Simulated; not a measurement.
A relaxed cell of Al₃GaSb₄ is given with its symmetry left out. The cell was found from a structure generator's guess, not taken from experiment.

Method: DFT PBE, scalar-relativistic, plane waves, PAW. Cutoff 420 eV, Γ-centred mesh, Gaussian smearing, no spin polarisation.

```cif
data_structure
_symmetry_space_group_name_H-M 'P 1'
_symmetry_Int_Tables_number 1
_cell_length_a 7.6210
_cell_length_b 7.6210
_cell_length_c 7.6210
_cell_angle_alpha 131.811
_cell_angle_beta 131.811
_cell_angle_gamma 70.528
_cell_volume 240.93
loop_
_atom_site_label
_atom_site_type_symbol
_atom_site_fract_x
_atom_site_fract_y
_atom_site_fract_z
_atom_site_occupancy
Al1 Al 0.75000 0.25000 0.50000 1
Al2 Al 0.25000 0.75000 0.50000 1
Al3 Al 0.00000 0.00000 0.00000 1
Ga1 Ga 0.50000 0.50000 0.00000 1
Sb1 Sb 0.87479 0.37526 0.00000 1
Sb2 Sb 0.62474 0.62474 0.49954 1
Sb3 Sb 0.37526 0.87479 0.00000 1
Sb4 Sb 0.12521 0.12521 0.50046 1
```

Energies over the elements count from the elements' standard structures at the same level, with no fitted energy shifts.

Question: What space group does it have?

Answer: I-42m (No. 121), with Al and Ga ordered on zinc blende sites. Conventional cell: a = 6.222 Å, c = 12.445 Å. Around Al on a site of symmetry -4 lie 4 Sb at 2.69 Å; around Al on a site of symmetry -42m lie 4 Sb at 2.70 Å; Ga has 4 Sb at 2.69 Å; around Sb lie 1 Ga at 2.69 Å and 3 Al at 2.69–2.70 Å.

Question: How far does it lie from the elements in energy?

Answer: −0.169 eV/atom. A negative formation energy is needed for stability but isn't enough: competing phases decide.

Question: Is it a metal?

Answer: No, the gap on the 6×6×6 mesh is 0.74 eV.

The last run used a 6×6×6 mesh for its 8-atom cell and Gaussian smearing of 0.02 eV. Spin–orbit coupling, which can matter for Sb, is left out. Kohn–Sham gaps at this level usually fall short of measured ones. The missing spin–orbit coupling can work the other way here. A structure relaxed within its symmetry needn't be a true minimum.

Wall-clock times with 8 atoms in the input, where recorded: PBE single point, 10 s; PBE cell relaxation (2 runs), 86 s to 2 min each. They ran on one thread of Intel Xeon Platinum 8259CL (Skylake/Cascade Lake). Launch command: `dft run input.yaml --threads 1 --pin off --max-ram 2560MiB --backend cpu --events-out ev --progress --plain --runs-dir out`. Each time covers all that its run computed. The hosts were shared with other jobs. The program was a development build.
